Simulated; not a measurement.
Theory: DFT PBE, scalar-relativistic, plane waves, PAW. All cells share a 420 eV cutoff and Γ-centred k meshes spaced at most about 0.3 Å⁻¹ (about 0.25 or finer for metals, 2π included). No spin polarisation.

These are static total energies at zero pressure.

Question: Order these relaxed structures of Zn₃In₄O by energy, lowest first, with the energy over the lowest of them.
A.

Space group P-3m1 (No. 164). a = 3.424 Å, b = 3.424 Å, c = 15.847 Å, α = 90.00°, β = 90.00°, γ = 120.00°
```json
{"atom": "Zn", "site": "1b", "symmetry": "-3m.", "x": "0.0000", "y": "0.0000", "z": "0.5000"}
{"atom": "Zn", "site": "2d", "symmetry": "3m.", "x": "0.6667", "y": "0.3333", "z": "0.2297"}
{"atom": "In", "site": "2d", "symmetry": "3m.", "x": "0.3333", "y": "0.6667", "z": "0.3653"}
{"atom": "In", "site": "2d", "symmetry": "3m.", "x": "0.6667", "y": "0.3333", "z": "0.9057"}
{"atom": "O", "site": "1a", "symmetry": "-3m.", "x": "0.0000", "y": "0.0000", "z": "0.0000"}
```

B.

Space group I-43m (No. 217). a = 7.005 Å, b = 7.005 Å, c = 7.005 Å, α = 90.00°, β = 90.00°, γ = 90.00°
| atom | site | symmetry | x | y | z |
| --- | --- | --- | --- | --- | --- |
| Zn | 6b | -42.m | 0.0000 | 0.5000 | 0.0000 |
| In | 8c | .3m | 0.1859 | 0.1859 | 0.8141 |
| O | 2a | -43m | 0.0000 | 0.0000 | 0.0000 |

Answer: A (0 meV/atom), B (21 meV/atom). Counting In or Zn atoms around O (for each partner element, those within 1.25 times its shortest distance or 1.15 times the sum of covalent radii, where it is the nearest in units of that sum or under 1.3; the shortest distance is added where it exceeds 1.18 times the sum of covalent radii): A has O 6 from 2.5 Å; B has O 4. Both come from invented guesses. The lowest form computed isn't among them: it has space group P3m1 (No. 156), 20.9 Å³/atom and lies 69 meV/atom below the best shown.

The k mesh leaves some 4 meV/atom of noise in the energy of each metallic cell. Cells relaxed within their symmetry can be saddle points. Some candidate types were left out of the draw beforehand, so a known form may be missing.
